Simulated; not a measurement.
input.yaml

```yaml
crystal:
  lattice:
    - [-3.0973654833, 2.5535751284, 2.2498561089]
    - [2.5535751284, -3.0973654833, 2.2498561089]
    - [5.6680842588, 5.6680842588, -3.24580914]
  atoms:
    - { symbol: K, position: [0.9592493784, 0.0407506216, 0.0] }
    - { symbol: K, position: [0.7907506216, 0.2092493784, 0.5] }
hamiltonian:
  xc: blyp
  pseudopotentials:
    kind: paw
    paw:
      K: "pseudopotentials/K.paw"
basis:
  ecutwfc: 420
  fft_grid_basis: typed
kpoints:
  mp_grid: { grid: [10, 10, 5], shift: [0, 0, 0] }
magnetization:
  spin_polarized: false
scf:
  occupations: { method: fermi_dirac, width: 0.1 }
  lower_state_search: "off"
output:
  stress: true
```

and its output:

```
Engine: dft, x86_64-unknown-linux-gnu
Pseudopotentials: kind: paw
Pseudopotential: K, paw, valence charge 9, recommended cutoff 420 eV (normal) 
Functional definition: BLYP
  parameter beta = 0.0042
  parameter a = 0.04918
  parameter b = 0.132
  parameter c = 0.2533
  parameter d = 0.349
  exchange = b88_x(beta = beta)
  correlation = lyp_c(a = a, b = b, c = c, d = d)
Crystal: 2 atoms, lattice volume = 134.152 Å³
Basis set: ecut = 420 eV, 2639 PW (Γ), exchange–correlation on 64×64×120 points (8 copies of the dense FFT grid, shifted against one another)
Bands: 13, of which v1, the nominal top of the filled ones, is band 9 counted from 1 (8 counted from 0)
Symmetry: 4 space group operations
Space group: C2/c (ITA 15), of the structure as read, at distance tolerance 5.1e-5 Å
k-points: 141 of 500
Non-local potential: K, projectors of the file, l = 0: 3, l = 1: 2, l = 2: 2
PAW form: soft (Blöchl's): semilocal exchange-correlation on the pseudo side does not see the compensation charge
PAW frozen core: K, regenerated for the run's functional, and the local potential with it (the file was generated under x = pbe(κ = 0.804, μ = 0.2195149727645171), c = pbe(β = 0.06672455060314922))
PAW one-centre angular grid: K, 110 points (default); XC on 64 Gauss nodes
Initial density: superposition of atomic densities (neutral atoms: chi_scale 0, normalization atom), corrected by the library's trained network
Initial wavefunctions: pseudopotential atomic-orbital guess
Functional: x = b88, c = lyp
SCF iter   1: F=—  HF=-3086.948689 eV  |F-HF|=—  |Δ(HF+E_count)|=         —  Δρ=2.58e-3  dr2=3.54e-3  ethr=1.77e-3  ⟨swp⟩=6.3  Hψ=12373  notcnv=0
SCF iter   2: F=—  HF=-3086.948267 eV  |F-HF|=—  |Δ(HF+E_count)|=   4.21e-4  Δρ=1.43e-3  dr2=1.44e-3  ethr=1.97e-5  ⟨swp⟩=1.1  Hψ=2978  notcnv=0
SCF iter   3: F=—  HF=-3086.949223 eV  |F-HF|=—  |Δ(HF+E_count)|=   9.56e-4  Δρ=3.02e-4  dr2=1.65e-4  ethr=7.97e-6  ⟨swp⟩=2.8  Hψ=3275  notcnv=0
SCF iter   4: F=—  HF=-3086.949489 eV  |F-HF|=—  |Δ(HF+E_count)|=   2.66e-4  Δρ=2.86e-4  dr2=8.94e-5  ethr=9.16e-7  ⟨swp⟩=2.0  Hψ=3223  notcnv=0
SCF iter   5: F=—  HF=-3086.949482 eV  |F-HF|=—  |Δ(HF+E_count)|=   6.95e-6  Δρ=1.11e-4  dr2=1.84e-5  ethr=4.97e-7  ⟨swp⟩=2.8  Hψ=3254  notcnv=0
SCF iter   6: F=—  HF=-3086.949496 eV  |F-HF|=—  |Δ(HF+E_count)|=   1.38e-5  Δρ=3.50e-5  dr2=2.38e-6  ethr=1.02e-7  ⟨swp⟩=2.0  Hψ=3223  notcnv=0
SCF iter   7: F=—  HF=-3086.949500 eV  |F-HF|=—  |Δ(HF+E_count)|=   4.22e-6  Δρ=1.50e-5  dr2=4.89e-7  ethr=1.32e-8  ⟨swp⟩=3.0  Hψ=3038  notcnv=0
SCF iter   8: F=-3086.949500 eV  HF=-3086.949500 eV  |F-HF|=8.62e-8  |Δ(HF+E_count)|=   4.91e-7  Δρ=2.56e-6  dr2=1.22e-8  ethr=5.56e-10  ⟨swp⟩=3.0  Hψ=7715  notcnv=0
SCF 1 converged in 8 iterations: F = -3086.949500 eV  dr2 = 1.22e-8
SCF converged after 8 iterations
Free energy (F): -3086.949500 eV
Harris-Foulkes:  -3086.949500 eV  (|F-HF|=8.62e-8)
Internal energy: -3086.899384 eV  (E = F + TS)
E sigma→0 (E₀):  -3086.924442 eV
Entropy (-TS):   -0.050117 eV (-25.058 meV/atom)
Fermi energy:    2.576443 eV
--- Per-component energies (eV) ---
  E_band       = -273.525034
  E_kinetic    = 504.635780
  E_local      = -1468.729988  (includes V_loc(G=0)·N_el)
  E_nonlocal   = 27.470460
  E_hartree    = 521.837829
  E_xc         = -264.669231
  E_vxc        = -321.806841  (∫ρ·V_xc dr)
  E_paw        = -1578.438529  (= ΣΔE_a)
  E_vpaw       = -58.771249  (= ΣTr[D̂ρ^β])
  E_aug_tail   = -0.000006  (compensation charges beyond the density's cutoff)
  E_ewald      = -829.042279
  E_core_change = 0.036582  (= ΣΔE_core)
  E_smearing   = -0.050117  (= −TS)
  E_closure    = -0.000000  (closes the sum)
  Σ components = -3086.949500   (vs F -3086.949500, Δ=0.00e0)
--- Stress (GPa, compression-positive) ---
        0.517382       0.037875       0.003694
        0.037875       0.517382       0.003694
        0.003694       0.003694       0.512571
  P = ⅓ Tr σ = 0.5158 GPa (5.158 kbar)
```

The BLYP equation of state behind this (2 atoms in its input) needed 3.5 s of wall time on 2 threads (processor not recorded). The program was a development build.
